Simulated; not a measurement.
## Trial structures of Hf2S: starts and ends

The calculation used an electronic-structure code, DFT PBE, scalar-relativistic, plane waves, PAW. All cells share a 420 eV cutoff and Γ-centred k meshes spaced about 0.3 Å⁻¹ or finer (0.25 for metals, 2π included). No spin polarisation in the final relaxations.

Each guess was relaxed in cell and atoms at zero pressure, within the symmetry of its start. Temperature and zero-point effects are left out. Coordination counts S atoms around Hf (those within 1.25 times the shortest such distance or 1.15 times the sum of covalent radii, 1.27 where that leaves under three; the shortest distance is added where it exceeds 1.18 times the sum of covalent radii; a slash parts the counts of unlike sites).

```tsv
guess	made from	start group	V start (Å³/atom)	end group	V end (Å³/atom)	coordination at the end	gap on mesh (eV)	E over the lowest end (meV/atom)
1	a cell proposed by chemical analogy	P-3m1	19.6	P-3m1 (anti-cadmium iodide)	19.5	Hf 3	0	28
2	BaGe2 type	I4_1/amd	23.6	?	?	?	?	?
3	a cell proposed by chemical analogy	Pnma	20.0	Pnma	18.1	Hf 4	0	125
4	LiMg2 type	P-6m2	27.9	P-6m2	19.3	Hf 2 from 4.3 Å/3/6	0	83
5	a cell proposed by chemical analogy	P6_3/mmc	19.3	P6_3/mmc	19.6	Hf 3	0	0
6	a cell proposed by chemical analogy	R3m	19.3	R3m (anti-3R molybdenite)	19.4	Hf 3	0	49
```

Guess 2 as it starts:

```
Hf S
1.0
    -2.26032    2.26032    6.93724
     2.26032   -2.26032    6.93724
     2.26032    2.26032   -6.93724
Hf S
4 2
Cartesian
  2.2603 0.0000 4.6187
  0.0000 0.0000 8.0873
  2.2603 0.0000 2.3185
  0.0000 0.0000 5.7871
  0.0000 0.0000 0.0000
  0.0000 2.2603 3.4686
```

**Question.** Predict the end of this guess and its energy over the lowest end.

**Answer.** It ends in space group I4_1/amd (No. 141), with a = 5.227 Å, c = 8.499 Å, 19.4 Å³/atom and no gap; its coordination is Hf 3. It lies 140 meV/atom over the lowest end, above guess 3 and so the highest of the set. Counting S atoms around Hf, this end and the lowest (guess 5) both have Hf 3.

```
Hf S
1.0
    -2.61370    2.61370    4.24954
     2.61370   -2.61370    4.24954
     2.61370    2.61370   -4.24954
Hf S
4 2
Direct
  0.45003 0.95003 0.50000
  0.70003 0.70003 0.00000
  0.04997 0.54997 0.50000
  0.29997 0.29997 0.00000
  0.00000 0.00000 0.00000
  0.75000 0.25000 0.50000
```

Formation energies are uncorrected and refer to the elements' standard structures at the same level.

**Question.** Is the lowest end bound against the elements?

**Answer.** Yes: its formation energy is −1.03 eV/atom. A negative formation energy is needed for stability but isn't enough: competing phases decide.

For metals, differences of a few meV/atom aren't resolved. Spin–orbit coupling, which can matter for Hf, is left out. The reference form of S is held partly by dispersion forces, which this level lacks. With atoms moved at random, P6_3/mmc came back. Without a clear test, and held by symmetry: P-3m1, R3m, P-6m2, Pnma and I4_1/amd. A lower structure may well exist outside this small set. Some candidate types were left out of the draw beforehand, so a known form may be missing.

The lowest end agrees with the known hexagonal form of Hf2S, a layered anti-type structure in which sulfur sheets alternate with double layers of hafnium. Sulfur can take up only part of the metal's valence electrons, so the rest stay in Hf 5d states and bind the metal atoms to each other, consistent with the absence of a gap in every end. The Hf–S count therefore can't rank the structures: the lowest and highest ends share Hf 3, yet differ by 140 meV/atom. Nor does dense packing decide, since the most compact end, Pnma, lies 125 meV/atom up.

What separates the ends is probably how well each arrangement combines Hf–S bonding with Hf–Hf contact. The 49 meV/atom cost of the anti-3R molybdenite end suggests that stacking matters here far more than in ordinary molybdenite, because the facing layers are metal atoms that bond across the gap rather than closed-shell sulfur. Without a density of states or a bonding analysis, the split between these contributions remains an inference.

Timing: 12 of the runs behind this (inputs of 3 to 12 atoms; 1 unconverged or failed) lasted 18 s to 14 min of wall time each (median 2.8 min), on one thread of Arm Neoverse V1. Launch command: `dft run input.yaml --threads 1 --pin off --max-ram 2560MiB --backend cpu --events-out ev --progress --plain --runs-dir out`. The hosts were shared, so the times are rough. The program was a development build.
